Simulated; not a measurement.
SiSiHF (chair-type functionalised monolayer), relaxed with r2SCAN. In-plane lattice: a = 3.893 Å, b = 3.893 Å, γ = 120.0°; thickness between the outer nuclei 3.81 Å. Si has 1 H at 1.49 Å and 3 Si at 2.36 Å; Si has 1 F at 1.60 Å and 3 Si at 2.36 Å; H has 1 Si at 1.49 Å and 6 H at 3.89 Å; F has 1 Si at 1.60 Å.

5 runs of a PAW code on this cell differ in the functional (and in the settings that go with it). Levels are in eV from each run's valence top; v1 is the last filled band, c1 the first empty one.

Run A, mean stress 0.0 N/m (compression positive):
```
point     v2     v1    c1    c2
    Γ   0.00   0.00  1.90  4.13
    M  -3.10  -1.37  2.20  3.63
    K  -3.07  -2.91  4.13  5.22
```

Run B, mean stress -0.1 N/m (compression positive):
```
point     v2     v1    c1    c2
    Γ   0.00   0.00  2.43  4.71
    M  -3.28  -1.43  2.71  4.19
    K  -3.23  -3.08  4.72  5.77
```

Run C, mean stress +0.1 N/m (compression positive):
```
point     v2     v1    c1    c2
    Γ   0.00   0.00  3.15  5.19
    M  -3.39  -1.46  3.39  4.86
    K  -3.33  -3.18  5.42  6.40
```

Run D, mean stress -0.7 N/m (compression positive):
```
point     v2     v1    c1    c2
    Γ   0.00   0.00  1.55  3.72
    M  -2.87  -1.29  1.84  3.05
    K  -2.94  -2.68  3.55  4.58
```

Run E, mean stress +0.6 N/m (compression positive):
```
point     v2     v1    c1    c2
    Γ   0.00   0.00  1.64  3.81
    M  -2.91  -1.28  1.95  3.25
    K  -2.91  -2.73  3.72  4.82
```

Q: Match the runs to LDA, PBE, r2SCAN, r2SCANh, PBE0.

A: A is r2SCAN, B is r2SCANh, C is PBE0, D is LDA, E is PBE. In order of the gap: LDA 1.55, PBE 1.64, r2SCAN 1.90, r2SCANh 2.43, PBE0 3.15 eV.

The cell comes from a prototype generator: it can be a known phase or a hypothetical one. Spin polarisation is off.

The stress of a hybrid is loosely converged in these runs.

The meshes of the hybrids are coarse, so their gaps aren't converged to the digits shown.

For some runs the program warns that the potential is rough where the density is thin, which bears on empty states near the vacuum.

Wall times with 4 atoms in the input: LDA single point, 5.1 s; PBE band structure, 6.8 s; r2SCAN single point, 10 s; PBE relaxation, 24 s; r2SCAN relaxation, 37 s; PBE0 single point, 1.7 min; r2SCANh single point, 1.8 min. They ran on 4 threads of Intel Xeon Platinum 8259CL (Skylake/Cascade Lake). Launch command: `dft run input.yaml --threads 4 --pin off --max-ram 5529MiB --backend cpu --events-out ev --progress --plain --runs-dir out`. The times give a sense of scale, and aren't a controlled comparison. The hosts were shared, and the program was a development build.
